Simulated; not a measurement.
# TaF3: a short molecular-dynamics run, part 2 of 2

Aim: set TaF3 (a distorted structure, 4 atoms, not relaxed) in motion for 20 steps of 0.5 fs at constant energy, with velocities drawn for 2000 K, and see how temperature, energy and positions respond.

DFT PBEsol, plane waves, PAW, scalar-relativistic, no spin polarisation. The steps go on from the part before.

### Step 3. The output, continued

Output, continued:

```text
SCF iter   3: F=—  HF=-12207.232019 eV  |F-HF|=—  |Δ(HF+E_count)|=   1.77e-8  Δρ=1.14e-5  dr2=1.86e-8  ethr=2.26e-10  ⟨swp⟩=1.0  Hψ=756  notcnv=0
SCF iter   4: F=-12207.232019 eV  HF=-12207.232019 eV  |F-HF|=4.37e-11  |Δ(HF+E_count)|=   4.74e-9  Δρ=9.98e-7  dr2=2.17e-10  ethr=1.18e-11  ⟨swp⟩=3.0  Hψ=3041  notcnv=0
SCF 7 converged in 4 iterations: F = -12207.232019 eV  dr2 = 2.17e-10
md step     6: t =     3.00 fs  T =  3670.8 K  F+E_penalty+E_count = -12207.23201868 eV  E_kin = 1.423463 eV  conserved = -12205.80855615 eV  (4 SCF iters)
SCF iter   1: F=—  HF=-12207.351466 eV  |F-HF|=—  |Δ(HF+E_count)|=         —  Δρ=6.33e-5  dr2=2.73e-7  ethr=6.75e-9  ⟨swp⟩=3.5  Hψ=2079  notcnv=0
preconditioner: auto → LDOS  [metal: Δε(μ)=0.010 eV  Ē_g=10.769 eV  σ=0.050 eV  W_gap=0.05  n_scr=18 (ndim 8)  ℏωp=21.3 eV  f_vac=0.260  D(μ)=3.62/eV (n_scr^D=32)  β→1.0]
SCF iter   2: F=—  HF=-12207.351466 eV  |F-HF|=—  |Δ(HF+E_count)|=   7.01e-8  Δρ=7.28e-6  dr2=1.30e-8  ethr=8.02e-10  ⟨swp⟩=2.3  Hψ=1346  notcnv=0
SCF iter   3: F=-12207.351466 eV  HF=-12207.351466 eV  |F-HF|=1.13e-10  |Δ(HF+E_count)|=   1.26e-9  Δρ=1.23e-6  dr2=6.51e-10  ethr=1.18e-11  ⟨swp⟩=4.0  Hψ=2731  notcnv=0
SCF 8 converged in 3 iterations: F = -12207.351466 eV  dr2 = 6.51e-10
md step     7: t =     3.50 fs  T =  3978.5 K  F+E_penalty+E_count = -12207.35146563 eV  E_kin = 1.542793 eV  conserved = -12205.80867243 eV  (3 SCF iters)
SCF iter   1: F=—  HF=-12207.467763 eV  |F-HF|=—  |Δ(HF+E_count)|=         —  Δρ=6.71e-5  dr2=2.81e-7  ethr=8.02e-9  ⟨swp⟩=3.3  Hψ=2037  notcnv=0
preconditioner: auto → LDOS  [metal: Δε(μ)=0.031 eV  Ē_g=10.764 eV  σ=0.050 eV  W_gap=0.15  n_scr=18 (ndim 8)  ℏωp=21.3 eV  f_vac=0.262  D(μ)=3.60/eV (n_scr^D=32)  β→1.0]
SCF iter   2: F=—  HF=-12207.467763 eV  |F-HF|=—  |Δ(HF+E_count)|=   1.11e-7  Δρ=1.55e-5  dr2=3.74e-8  ethr=8.26e-10  ⟨swp⟩=2.2  Hψ=1267  notcnv=0
SCF iter   3: F=—  HF=-12207.467763 eV  |F-HF|=—  |Δ(HF+E_count)|=   5.29e-9  Δρ=6.10e-6  dr2=5.43e-9  ethr=1.10e-10  ⟨swp⟩=2.0  Hψ=1021  notcnv=0
SCF iter   4: F=-12207.467763 eV  HF=-12207.467763 eV  |F-HF|=5.46e-11  |Δ(HF+E_count)|=   1.84e-9  Δρ=6.94e-7  dr2=1.68e-10  ethr=1.18e-11  ⟨swp⟩=4.0  Hψ=2608  notcnv=0
SCF 9 converged in 4 iterations: F = -12207.467763 eV  dr2 = 1.68e-10
md step     8: t =     4.00 fs  T =  4278.2 K  F+E_penalty+E_count = -12207.46776310 eV  E_kin = 1.658991 eV  conserved = -12205.80877181 eV  (4 SCF iters)
[... from here on, the SCF cycles and remarks between the steps are left out ...]
md step     9: t =     4.50 fs  T =  4565.0 K  F+E_penalty+E_count = -12207.57906481 eV  E_kin = 1.770209 eV  conserved = -12205.80885618 eV  (3 SCF iters)
md step    10: t =     5.00 fs  T =  4834.8 K  F+E_penalty+E_count = -12207.68376520 eV  E_kin = 1.874838 eV  conserved = -12205.80892769 eV  (8 SCF iters)
md step    11: t =     5.50 fs  T =  5084.0 K  F+E_penalty+E_count = -12207.78047553 eV  E_kin = 1.971487 eV  conserved = -12205.80898834 eV  (3 SCF iters)
md step    12: t =     6.00 fs  T =  5309.6 K  F+E_penalty+E_count = -12207.86799815 eV  E_kin = 2.058958 eV  conserved = -12205.80904017 eV  (3 SCF iters)
md step    13: t =     6.50 fs  T =  5508.8 K  F+E_penalty+E_count = -12207.94530084 eV  E_kin = 2.136216 eV  conserved = -12205.80908524 eV  (3 SCF iters)
md step    14: t =     7.00 fs  T =  5679.4 K  F+E_penalty+E_count = -12208.01149188 eV  E_kin = 2.202367 eV  conserved = -12205.80912514 eV  (3 SCF iters)
md step    15: t =     7.50 fs  T =  5819.4 K  F+E_penalty+E_count = -12208.06579859 eV  E_kin = 2.256638 eV  conserved = -12205.80916103 eV  (3 SCF iters)
md step    16: t =     8.00 fs  T =  5927.0 K  F+E_penalty+E_count = -12208.10755218 eV  E_kin = 2.298359 eV  conserved = -12205.80919349 eV  (2 SCF iters)
md step    17: t =     8.50 fs  T =  6000.7 K  F+E_penalty+E_count = -12208.13618120 eV  E_kin = 2.326959 eV  conserved = -12205.80922249 eV  (3 SCF iters)
md step    18: t =     9.00 fs  T =  6039.4 K  F+E_penalty+E_count = -12208.15121356 eV  E_kin = 2.341966 eV  conserved = -12205.80924735 eV  (3 SCF iters)
md step    19: t =     9.50 fs  T =  6042.1 K  F+E_penalty+E_count = -12208.15228626 eV  E_kin = 2.343019 eV  conserved = -12205.80926698 eV  (3 SCF iters)
iter 1 solved again at ethr=1.76e-6 eV; its pass at ethr=3.10e-3 eV (dr2=5.97e-4 eV) is discarded
SCF iter   1: F=—  HF=-12208.139367 eV  |F-HF|=—  |Δ(HF+E_count)|=         —  Δρ=1.97e-3  dr2=5.44e-4  ethr=1.76e-6  ⟨swp⟩=2.4  Hψ=4657  notcnv=0
preconditioner: auto → LDOS  [metal: Δε(μ)=0.016 eV  Ē_g=10.792 eV  σ=0.050 eV  W_gap=0.08  n_scr=18 (ndim 8)  ℏωp=21.3 eV  f_vac=0.266  D(μ)=2.56/eV (n_scr^D=20)  β→1.0]
SCF iter   2: F=—  HF=-12208.139458 eV  |F-HF|=—  |Δ(HF+E_count)|=   9.08e-5  Δρ=5.06e-4  dr2=9.52e-5  ethr=1.60e-6  ⟨swp⟩=2.2  Hψ=1274  notcnv=0
SCF iter   3: F=—  HF=-12208.139165 eV  |F-HF|=—  |Δ(HF+E_count)|=   2.94e-4  Δρ=1.45e-4  dr2=9.67e-6  ethr=2.80e-7  ⟨swp⟩=2.0  Hψ=1365  notcnv=0
SCF iter   4: F=—  HF=-12208.139162 eV  |F-HF|=—  |Δ(HF+E_count)|=   2.76e-6  Δρ=2.89e-5  dr2=3.71e-7  ethr=2.84e-8  ⟨swp⟩=2.4  Hψ=1337  notcnv=0
SCF iter   5: F=—  HF=-12208.139162 eV  |F-HF|=—  |Δ(HF+E_count)|=   5.44e-7  Δρ=8.07e-6  dr2=3.17e-8  ethr=1.09e-9  ⟨swp⟩=2.0  Hψ=1118  notcnv=0
SCF iter   6: F=-12208.139162 eV  HF=-12208.139162 eV  |F-HF|=4.84e-10  |Δ(HF+E_count)|=   1.63e-8  Δρ=1.67e-6  dr2=1.54e-9  ethr=1.18e-11  ⟨swp⟩=5.0  Hψ=3031  notcnv=0
SCF 21 converged in 6 iterations: F = -12208.139162 eV  dr2 = 1.54e-9
md step    20: t =    10.00 fs  T =  6008.3 K  F+E_penalty+E_count = -12208.13916244 eV  E_kin = 2.329883 eV  conserved = -12205.80927974 eV  (6 SCF iters)
SCF converged after 6 iterations
Free energy (F): -12208.139162 eV
Harris-Foulkes:  -12208.139162 eV  (|F-HF|=4.84e-10)
Internal energy: -12208.117171 eV  (E = F + TS)
E sigma→0 (E₀):  -12208.128167 eV
Entropy (-TS):   -0.021991 eV (-5.498 meV/atom)
Fermi energy:    9.688429 eV
--- Per-component energies (eV) ---
  E_band       = -382.466190
  E_kinetic    = 994.045865
  E_local      = -3362.843180  (includes V_loc(G=0)·N_el)
  E_nonlocal   = 240.954664
  E_hartree    = 1283.576139
  E_xc         = -451.874379
  E_vxc        = -506.675622  (∫ρ·V_xc dr)
  E_paw        = -8855.914928  (= ΣΔE_a)
  E_vpaw       = -315.105439  (= ΣTr[D̂ρ^β])
  E_aug_tail   = 0.006295  (compensation charges beyond the density's cutoff)
  E_ewald      = -2056.408621
  E_core_change = 0.340974  (= ΣΔE_core)
  E_smearing   = -0.021991  (= −TS)
  E_closure    = -0.000000  (closes the sum)
  Σ components = -12208.139162   (vs F -12208.139162, Δ=0.00e0)
--- Forces (eV/Å), atoms counted from 1 ---
  atom   1  Ta     2.27477190    -1.53108862     2.59333013
  atom   2  F     -2.29900800    -0.54651918     0.34077433
  atom   3  F      0.53649460     1.76528550    -0.13628252
  atom   4  F     -0.51215852     0.31228669    -2.79784631
  max |Σ_I F_I| component: 1.00e-4 eV/Å
--- MD trajectory: 20 steps, t = 0.0 → 10.0 fs ---
  final state: T = 6008.3 K   F+E_penalty+E_count = -12208.13916244 eV   E_kin = 2.329883 eV
  conserved energy: peak-to-peak 1.692e-3 eV (4.230e-4 eV/atom) over 10.0 fs
```

It took 58 s on 2 threads of Arm Neoverse N1, shared host; peak memory 0.37 GiB.

### Step 4. What the atoms did

The trajectory, every 2 steps (energies from step 0); msd is the mean square displacement from the start, the centre of mass held:

```
time (fs)  T (K)  potential energy change (meV/atom)  total energy change (meV/atom)  msd F (Å²)  msd Ta (Å²)
      0.0   2000                                 0.0                            0.00       0.000        0.000
      1.0   2477                               -46.4                           -0.09       0.000        0.000
      2.0   3053                              -102.3                           -0.17       0.001        0.000
      3.0   3671                              -162.2                           -0.24       0.003        0.000
      4.0   4278                              -221.2                           -0.30       0.006        0.000
      5.0   4835                              -275.2                           -0.34       0.010        0.000
      6.0   5310                              -321.2                           -0.36       0.016        0.000
      7.0   5679                              -357.1                           -0.38       0.023        0.000
      8.0   5927                              -381.1                           -0.40       0.032        0.000
      9.0   6039                              -392.0                           -0.41       0.043        0.000
     10.0   6008                              -389.0                           -0.42       0.054        0.000
```

time (fs), T (K) and a bar:
```
      0.0       2000 
      0.5       2223 ##
      1.0       2477 ####
      1.5       2757 ######
      2.0       3053 ########
      2.5       3360 ##########
      3.0       3671 ############
      3.5       3979 ###############
      4.0       4278 #################
      4.5       4565 ###################
      5.0       4835 #####################
      5.5       5084 #######################
      6.0       5310 #########################
      6.5       5509 ##########################
      7.0       5679 ###########################
      7.5       5819 ############################
      8.0       5927 #############################
      8.5       6001 ##############################
      9.0       6039 ##############################
      9.5       6042 ##############################
     10.0       6008 ##############################
```

### Step 5. Positions and forces

Extended XYZ, with forces in eV/Å:

```xyz
4
Lattice="3.940 -0.072 0.006 -0.072 3.938 -0.056 0.006 -0.056 3.923" Properties=species:S:1:pos:R:3:forces:R:3 pbc="T T T" time_fs=1.0 T=2477 dE=-0.1854
Ta    0.041    3.866    3.827   -9.409   -0.282    5.158
F     1.827   -0.047    3.721    9.659   -0.098    1.023
F    -0.018    1.939    0.087    0.072    0.319   -0.407
F     0.325    3.748    2.037   -0.322    0.060   -5.774
4
Lattice="3.940 -0.072 0.006 -0.072 3.938 -0.056 0.006 -0.056 3.923" Properties=species:S:1:pos:R:3:forces:R:3 pbc="T T T" time_fs=2.5 T=3360 dE=-0.5284
Ta    0.039    3.866    3.827   -7.458   -0.508    5.203
F     1.866   -0.032    3.730    7.602   -0.158    1.003
F    -0.028    1.929    0.071    0.154    0.613   -0.371
F     0.311    3.746    2.041   -0.299    0.053   -5.834
4
Lattice="3.940 -0.072 0.006 -0.072 3.938 -0.056 0.006 -0.056 3.923" Properties=species:S:1:pos:R:3:forces:R:3 pbc="T T T" time_fs=4.0 T=4278 dE=-0.8846
Ta    0.036    3.866    3.828   -5.335   -0.724    5.036
F     1.914   -0.017    3.741    5.442   -0.245    0.918
F    -0.038    1.918    0.054    0.240    0.898   -0.335
F     0.297    3.745    2.038   -0.347    0.072   -5.619
4
Lattice="3.940 -0.072 0.006 -0.072 3.938 -0.056 0.006 -0.056 3.923" Properties=species:S:1:pos:R:3:forces:R:3 pbc="T T T" time_fs=5.0 T=4835 dE=-1.1006
Ta    0.034    3.865    3.829   -3.935   -0.870    4.807
F     1.950   -0.007    3.749    4.049   -0.311    0.833
F    -0.045    1.912    0.042    0.294    1.079   -0.307
F     0.288    3.744    2.032   -0.408    0.103   -5.333
4
Lattice="3.940 -0.072 0.006 -0.072 3.938 -0.056 0.006 -0.056 3.923" Properties=species:S:1:pos:R:3:forces:R:3 pbc="T T T" time_fs=6.0 T=5310 dE=-1.2849
Ta    0.032    3.865    3.830   -2.594   -1.018    4.489
F     1.987    0.002    3.757    2.719   -0.378    0.734
F    -0.051    1.907    0.031    0.343    1.250   -0.275
F     0.278    3.743    2.024   -0.468    0.147   -4.949
4
Lattice="3.940 -0.072 0.006 -0.072 3.938 -0.056 0.006 -0.056 3.923" Properties=species:S:1:pos:R:3:forces:R:3 pbc="T T T" time_fs=7.5 T=5819 dE=-1.4827
Ta    0.028    3.865    3.833   -0.708   -1.230    3.870
F     2.046    0.016    3.770    0.823   -0.469    0.581
F    -0.060    1.899    0.013    0.413    1.479   -0.221
F     0.263    3.741    2.007   -0.528    0.221   -4.230
4
Lattice="3.940 -0.072 0.006 -0.072 3.938 -0.056 0.006 -0.056 3.923" Properties=species:S:1:pos:R:3:forces:R:3 pbc="T T T" time_fs=9.0 T=6039 dE=-1.5681
Ta    0.025    3.864    3.835    1.081   -1.419    3.128
F     2.106    0.029    3.784   -1.032   -0.531    0.435
F    -0.069    1.894   -0.005    0.485    1.667   -0.169
F     0.248    3.740    1.986   -0.534    0.283   -3.394
4
Lattice="3.940 -0.072 0.006 -0.072 3.938 -0.056 0.006 -0.056 3.923" Properties=species:S:1:pos:R:3:forces:R:3 pbc="T T T" time_fs=10.0 T=6008 dE=-1.5560
Ta    0.022    3.863    3.837    2.275   -1.531    2.593
F     2.145    0.038    3.793   -2.299   -0.547    0.341
F    -0.074    1.891   -0.017    0.536    1.765   -0.136
F     0.237    3.739    1.969   -0.512    0.312   -2.798
```

### Step 6. Summary of results

This closing draws on all 2 parts.

| quantity | value |
| --- | --- |
| length | 20 steps of 0.5 fs |
| temperature, first and last step | 2000 and 6008 K |
| temperature, second half | mean 5659 K, from 4835 to 6042 K |
| potential energy, second half | -355 meV/atom from the start |
| largest change of the total energy | 0.42 meV/atom |
| mean square displacement, second half | F 0.030, Ta 0.000 Å² |

What this shows: The temperature starts at 2000 K and averages 5659 K in the second half, where it ranges from 4835 to 6042 K; the start was no minimum (force components up to 10.8 eV/Å), and the potential energy that it sheds (355 meV/atom) turns into motion. The total energy strays from its start by at most 0.42 meV/atom, under 0.1 % of the mean kinetic energy, which is good for a step of 0.5 fs. The farthest move is 0.36 Å, against a mean nearest distance of 1.8 Å at the start: no atom has changed site so far. Averages from a run of 10 fs with 4 atoms are rough.
